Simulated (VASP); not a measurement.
# WSe₂: convergence, band structure

WSe₂, sheet, 3 atoms in the cell. RPBE; PAW potentials Se, W_sv (PBE set). VASP 6.6.1.

Wanted: band energies at the path's corners within 0.02 eV; gap on the path within 0.01 eV.

What the run is for: bands; Route: KPOINTS_OPT.

Band energies at the path's corners: the two highest filled and two next bands alone, counted from the valence top.

POSCAR:
```
WSe2
1.0
    3.3276276689      0.0000000000      0.0000000000
   -1.6638138344     -2.8818100956      0.0000000000
    0.0000000000      0.0000000000    -19.3640059305
Se W
2 1
Direct
    0.0000000000      0.0000000000      0.4131376549
    0.0000000000      0.0000000000      0.5868623451
    0.6666666667      0.3333333333      0.5000000000
```

The series start from Plane-wave cutoff (eV): 260; k-point mesh: 6 × 6 × 1; k points a path segment: 12; Bands in all (NBANDS): 26; Aspherical gradient terms in the spheres (LASPH): yes; Electronic threshold (eV): 1e-6. Each series keeps the choices made before it, and each single choice may use up half of a tolerance.

## Plane-wave cutoff (eV)

| Plane-wave cutoff (eV) | Band energies at the path's corners, largest deviation (eV) | Gap on the path (eV) |
|---|---|---|
| 180 | 0.032 | 1.518 |
| 220 | 0.004 | 1.529 |
| 260 | 0.002 | 1.531 |
| 290 | 0.001 | 1.531 |
| 360 | 0.000 | 1.532 |
| 450 | 0.000 | 1.532 |
| 500 (reference) | 0.000 | 1.532 |

Chosen: 220, the loosest value from which every tighter one stays within half of the tolerance.

## k-point mesh

| k-point mesh | Band energies at the path's corners, largest deviation (eV) | Gap on the path (eV) | Time (s) |
|---|---|---|---|
| 3 × 3 × 1 | 0.086 | 1.509 | 74 |
| 4 × 4 × 1 | 0.015 | 1.534 | 88 |
| 5 × 5 × 1 | 0.003 | 1.531 | 77 |
| 6 × 6 × 1 | 0.002 | 1.529 | 79 |
| 8 × 8 × 1 | 0.000 | 1.531 | 94 |
| 10 × 10 × 1 | 0.000 | 1.531 | 87 |
| 12 × 12 × 1 (reference) | 0.000 | 1.531 | 90 |

Chosen: 5 × 5 × 1.

## k points a path segment

| k points a path segment | Band energies at the path's corners, largest deviation (eV) | Gap on the path (eV) | Time (s) |
|---|---|---|---|
| 5 | 0.000 | 1.531 | 42 |
| 8 | 0.000 | 1.531 | 47 |
| 12 | 0.000 | 1.531 | 77 |
| 20 | 0.000 | 1.531 | 116 |
| 32 (reference) | 0.000 | 1.531 | 153 |

Chosen: 5.

## Bands in all (NBANDS)

| Bands in all (NBANDS) | Band energies at the path's corners, largest deviation (eV) | Gap on the path (eV) |
|---|---|---|
| 15 | 0.051 | 1.531 |
| 16 | 0.008 | 1.531 |
| 17 | 0.000 | 1.531 |
| 19 | 0.000 | 1.531 |
| 26 | 0.000 | 1.531 |
| 36 (reference) | 0.000 | 1.531 |

Chosen: 16.

## Aspherical gradient terms in the spheres (LASPH)

| Aspherical gradient terms in the spheres (LASPH) | Band energies at the path's corners, largest deviation (eV) | Gap on the path (eV) |
|---|---|---|
| yes | 0.000 | 1.531 |
| no | 0.005 | 1.532 |

Chosen: yes.

## Electronic threshold (eV)

| Electronic threshold (eV) | Band energies at the path's corners, largest deviation (eV) | Gap on the path (eV) |
|---|---|---|
| 0.001 | 0.018 | 1.531 |
| 0.0001 | 0.009 | 1.531 |
| 1e-5 | 0.004 | 1.531 |
| 1e-6 | 0.002 | 1.531 |
| 1e-7 (reference) | 0.000 | 1.531 |

Chosen: 0.0001.

## All choices together

| Input | Band energies at the path's corners, largest deviation (eV) | Gap on the path (eV) |
|---|---|---|
| the program's defaults (naive) | 0.007 | 1.533 |
| chosen settings | 0.015 | 1.531 |
| reference settings throughout | 0.000 | 1.534 |

The tolerance is met.

## The input

INCAR:
```
GGA = RP
LDIPOL = T
IDIPOL = 3
DIPOL = 0.5 0.5 0.500
ISMEAR = 0
SIGMA = 0.03
LWAVE = F
LCHARG = F
NBANDS = 16
PREC = Accurate
LASPH = T
LREAL = F
ALGO = Normal
EDIFF = 1E-4
NELM = 120
GGA_COMPAT = F
ENCUT = 220
EFERMI = MIDGAP
LMAXMIX = 4
NELMDL = -8
```

KPOINTS:
```
Automatic mesh
0
Gamma
  5 5 1
  0 0 0
```

KPOINTS_OPT:
```
path GMKGALHA,LM,KH
5
line-mode
reciprocal
 0.0000000000  0.0000000000  0.0000000000  G
 0.5000000000  0.0000000000  0.0000000000  M

 0.5000000000  0.0000000000  0.0000000000  M
 0.3333333333  0.3333333333  0.0000000000  K

 0.3333333333  0.3333333333  0.0000000000  K
 0.0000000000  0.0000000000  0.0000000000  G

 0.0000000000  0.0000000000  0.0000000000  G
 0.0000000000  0.0000000000  0.5000000000  A

 0.0000000000  0.0000000000  0.5000000000  A
 0.5000000000  0.0000000000  0.5000000000  L

 0.5000000000  0.0000000000  0.5000000000  L
 0.3333333333  0.3333333333  0.5000000000  H

 0.3333333333  0.3333333333  0.5000000000  H
 0.0000000000  0.0000000000  0.5000000000  A

 0.5000000000  0.0000000000  0.5000000000  L
 0.5000000000  0.0000000000  0.0000000000  M

 0.3333333333  0.3333333333  0.0000000000  K
 0.3333333333  0.3333333333  0.5000000000  H
```

Commands:
```
cat potpaw_PBE.64/Se/POTCAR potpaw_PBE.64/W_sv/POTCAR > POTCAR
mpirun -np 1 vasp_std > vasp.out
```

The naive input happens to agree within the tolerance here, in 33 s.

Limits: RPBE gaps are mostly well below measured ones; spin-orbit coupling is off, though it shifts bands of the heavy elements by a tenth of an eV or more; the sheet's bonds weren't relaxed; path segments along the third axis mean nothing for it; 5 points a segment give these numbers, but are too few to draw the bands.

The chosen input took VASP 6.6.1 24 s on 1 core (Intel Xeon Platinum 8259CL @ 2.50GHz (Skylake/Cascade Lake)), a shared host.

## An input that fails: cutoff far too low

It runs to its end, but against the unchanged starting input it is off by 0.485 eV in the band energies at the path's corners, 0.292 eV in the gap on the path.

Changes against the starting input:
```
- NELM = 120
- ENCUT = 260
+ NELM = 95
+ ENCUT = 100
```
